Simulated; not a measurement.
In2Se3 (Pmmm)

Level of theory: DFT PBE, scalar-relativistic, plane waves, PAW.

Settings: cutoff 420 eV, Γ-centred mesh 14×6×6 on the computed 5-atom cell, Gaussian smearing of 0.10 eV; no spin polarisation.

The structure is relaxed at this level of theory with its symmetry kept, and needn't be the ground state of this composition.

```
In Se
1.0
     2.84680    0.00000    0.00000
     0.00000    5.93597    0.00000
     0.00000    0.00000    8.31784
In Se
2 3
Direct
  0.00000 0.50000 0.50000
  0.00000 0.00000 0.50000
  0.00000 0.50000 0.17204
  0.00000 0.50000 0.82796
  0.00000 0.00000 0.00000
```

Formation energy from the elements' standard states (uncorrected)?

+0.283 eV/atom.

Kohn–Sham band gap?

none (metal).

Density of states at the Fermi level?

3.0 states/eV per cell.

Orbital (Löwdin) character within 0.5 eV of the Fermi level?

Se 4p 71 %, In 5p 21 %.

Bader charge by site (e)?

In (1 in the cell) 0.29, In (1 in the cell) 0.26, Se (2 in the cell) -0.20, Se (1 in the cell) -0.14.

Spin polarisation was left out, and a magnetic state may lie lower.

Another cell of In2Se3 relaxed alike, in P6/mmm, lies 201 meV/atom lower, so this cell isn't the stable form at this level.

The cell was found from a structure generator's guess, not taken from experiment. Löwdin shares on free-atom orbitals overweight diffuse shells.

Wall-clock times with 5 atoms in the input, where recorded: PBE single point, 2 min; PBE cell relaxation (2 runs), 95 s to 3.7 min each. They ran on one thread of AMD EPYC 7R13 (Zen 3). Launch command: `dft run input.yaml --threads 1 --pin off --max-ram 2560MiB --backend cpu --events-out ev --progress --plain --runs-dir out`. This isn't a like-for-like benchmark. The hosts were shared with other jobs. The program was a development build.
